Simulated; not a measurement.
# Ni: relaxing cell and atoms at 5 GPa, part 2 of 2

Aim: in Ni, a known cell with elements exchanged on some sites, relax cell and atoms at 5 GPa, then read levels, charges and fields where it ends.

DFT, r2SCAN, collinear spin, plane waves, PAW. Relaxing cell and atoms at 5 GPa. Earlier steps stand in the parts before.

## Step 7: Outcome

The summary covers parts 1 to 2.

| quantity | value |
| --- | --- |
| moves | 5 |
| largest move | 0.00 Å |
| space group (0.01 Å), before / after | P-1 / Fm-3m |
| cell | a = 2.439 Å, b = 2.444 Å, c = 2.444 Å, α = 59.88°, β = 60.06°, γ = 60.06° |
| volume | 10.30 Å³/atom (-1.9 %) |
| pressure at the end | 5.00 GPa |
| character | metal |
| density of states, mean within 0.25 eV of the Fermi level | 1.3 per eV per cell |
| net moment | 0.71 μB per cell |
| largest moment | 0.71 μB on Ni (Bader basin) |

The volume shrank by 1.9 %, and the atoms end where they began within the cell. Within 0.01 Å the space group went from P-1 to Fm-3m. Bands cross the Fermi level: a metal; within 0.25 eV of the Fermi level the density of states averages 1.3 per eV per cell, mostly Ni d (93 %). The one magnetic atom, Ni, carries 0.71 μB, and a cell this small cannot hold opposed moments.

Limits of this run: one start, so the state may not be the lowest; the k mesh is coarse for a cell without a gap.

Time and hardware: the run behind this took 2 min of wall time on 2 threads (processor not recorded). The command was `dft run input.yaml --threads 2 --pin off --max-ram 4096MiB --backend cpu --events-out ev --progress --plain --runs-dir out`. The program was a development build.
